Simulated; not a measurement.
RbCdF3, cubic perovskite, relaxed with r2SCAN in a PAW code. The symmetry is Pm-3m (No. 221, cubic); a = 4.415 Å in the conventional setting, 17.21 Å³ an atom. Rb is surrounded by 12 F at 3.12 Å; Cd is surrounded by 6 F at 2.21 Å; F is surrounded by 2 Cd at 2.21 Å and 4 Rb at 3.12 Å.

The axes x, y and z are those of this cell:
```
CELL_PARAMETERS angstrom
4.41459 0.00000 0.00000
0.00000 4.41459 0.00000
0.00000 0.00000 4.41459
ATOMIC_POSITIONS crystal
Rb 0.00000 0.00000 0.00000
Cd 0.50000 0.50000 0.50000
F 0.50000 0.50000 0.00000
F 0.50000 0.00000 0.50000
F 0.00000 0.50000 0.50000
```

Unstrained: The PBE gap is indirect, 3.226 eV (R to Γ), below the direct gap of 4.800 eV at Γ. The r2SCAN gap is indirect, 3.957 eV (R to Γ), below the direct gap of 5.621 eV at Γ. With HSE06 the valence top lies at R and the conduction bottom at Γ, 5.234 eV higher; the smallest vertical gap, at Γ, is 7.004 eV. Meshes: PBE 6×6×6, r2SCAN 6×6×6, HSE06 4×4×4. Strains are changes of length per length, and xy shears are angles. After each strain the atoms were relaxed again with r2SCAN within the symmetry that the strain leaves, so tilts or polar shifts that break it weren't tested; points keep the names that they have in the unstrained zone. Spin-unpolarised throughout. Whether this structure exists isn't addressed.

Q: One strain changed the r2SCAN stress by xx +14.74, yy +14.74, zz +14.74 GPa (compression positive) and the gap by +0.120 eV (PBE), +0.126 eV (r2SCAN), +0.153 eV (HSE06). Which kind of strain was it, and roughly how large?

A: Isotropic -5.0 % on every length. The pattern of the stress gives the kind; the size needs the stiffness, so it is an estimate.

Q: Estimate what xy shear, engineering strain (angle) -4.0 % does to the gap.

A: PBE: the gap goes from 3.226 to 3.223 eV (-0.003 eV). r2SCAN: the gap goes from 3.957 to 3.954 eV (-0.003 eV). HSE06: the gap goes from 5.234 to 5.231 eV (-0.003 eV). The r2SCAN energy rises by 1.6 meV an atom.

Q: For epitaxial +2.0 % in the xy plane, how far does the free direction move, and what happens to the gap?

A: The normal strain at zero normal stress is -1.04 %, 0.52 of the in-plane strain with the sign turned. PBE: the gap goes from 3.226 to 3.120 eV (-0.106 eV). r2SCAN: the gap goes from 3.957 to 3.844 eV (-0.113 eV). HSE06: the gap goes from 5.234 to 5.114 eV (-0.120 eV).

Q: One strain changed the r2SCAN stress by xx -5.26, yy -5.26, zz -0.02 GPa (compression positive) and the gap by -0.232 eV (PBE), -0.250 eV (r2SCAN), -0.265 eV (HSE06). Which kind of strain was it, and roughly how large?

A: Epitaxial +5.0 % in the xy plane, free normal strain -2.47 %. The pattern of the stress gives the kind; the size needs the stiffness, so it is an estimate.

Spin-orbit coupling is left out.

The meshes of the hybrids are coarse, so their gaps aren't converged to the digits shown.

Wall time of the runs with 5 atoms in the input: PBE single point (5 runs), 1.1 to 2.3 s each; r2SCAN single point (5 runs), 2.3 to 6.3 s each; HSE06 single point (5 runs), 24 to 31 s each. They ran on 4 threads of Arm Neoverse V1. Launch command: `dft run input.yaml --threads 4 --pin off --max-ram 4608MiB --backend cpu --events-out ev --progress --plain --runs-dir out`. Each time covers all that its run computed. The hosts were shared, so the times are rough. The program was a development build.
